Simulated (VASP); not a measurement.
## From VASP inputs to the unnamed code: MgSe (zincblende)

INCAR

```
LREAL = .FALSE.
LCHARG = .FALSE.
LWAVE = .FALSE.
ISMEAR = -1
EDIFF = 1E-7
NBANDS = 11
ISIF = 2
NSW = 0
GGA = PE
NELM = 120
LASPH = .TRUE.
ENCUT = 520
PREC = Accurate
SIGMA = 0.02
IBRION = -1
```

KPOINTS

```
KPOINTS created by Atomic Simulation Environment
0
Gamma
8 8 8
0 0 0
```

KPOINTS_OPT

```
special points
6
Reciprocal
0.0000000000 0.0000000000 0.0000000000 1
0.5000000000 0.0000000000 0.5000000000 1
0.5000000000 0.2500000000 0.7500000000 1
0.3750000000 0.3750000000 0.7500000000 1
0.5000000000 0.5000000000 0.5000000000 1
0.6250000000 0.2500000000 0.6250000000 1
```

POSCAR

```
Mg Se
 1.0000000000000000
     0.0000000000000000    2.9735414850465904    2.9735414850465904
     2.9735414850465904    0.0000000000000000    2.9735414850465904
     2.9735414850465904    2.9735414850465904    0.0000000000000000
 Mg  Se
   1   1
Cartesian
  0.0000000000000000  0.0000000000000000 -0.0000000000000000
  1.4867707425232952  1.4867707425232952  1.4867707425232952
```

VASP ran with the recommended PBE PAW datasets (8 valence electrons in the cell).

Question: Write an unnamed-code input for this cell and level of theory.

Answer: 

```yaml
crystal:
  lattice:
    - [0.0, 2.973541485, 2.973541485]
    - [2.973541485, 0.0, 2.973541485]
    - [2.973541485, 2.973541485, 0.0]
  atoms:
    - { symbol: Mg, position: [0.0, 0.0, 0.0] }
    - { symbol: Se, position: [0.25, 0.25, 0.25] }
kpoints:
  mp_grid: { grid: [8, 8, 8] }
  band_path:
    path:
      - [[0.0, 0.0, 0.0], [0.5, 0.0, 0.5], [0.5, 0.25, 0.75], [0.375, 0.375, 0.75], [0.0, 0.0, 0.0], [0.5, 0.5, 0.5], [0.625, 0.25, 0.625], [0.5, 0.25, 0.75], [0.5, 0.5, 0.5], [0.375, 0.375, 0.75]]
      - [[0.625, 0.25, 0.625], [0.5, 0.0, 0.5]]
    npoints: 10
hamiltonian:
  xc: pbe
scf:
  occupations: { method: fermi_dirac, width: 0.02 }
  n_extra_bands: 4
output:
  forces: true
  stress: true
  eigenvalues: true
```

Other inputs would serve too.

```tsv
	VASP	unnamed code
gap between bands v and c	2.64 eV	2.65 eV
least direct gap	2.64 eV	2.65 eV
pressure	1.1 GPa	1.1 GPa
```

Each program uses its own PAW datasets. VASP's cell holds 8 valence electrons and the unnamed code's 26. The unnamed code's stress includes a Pulay correction; VASP's doesn't. The unnamed code solved a whole band path, VASP its corner points and band edges.
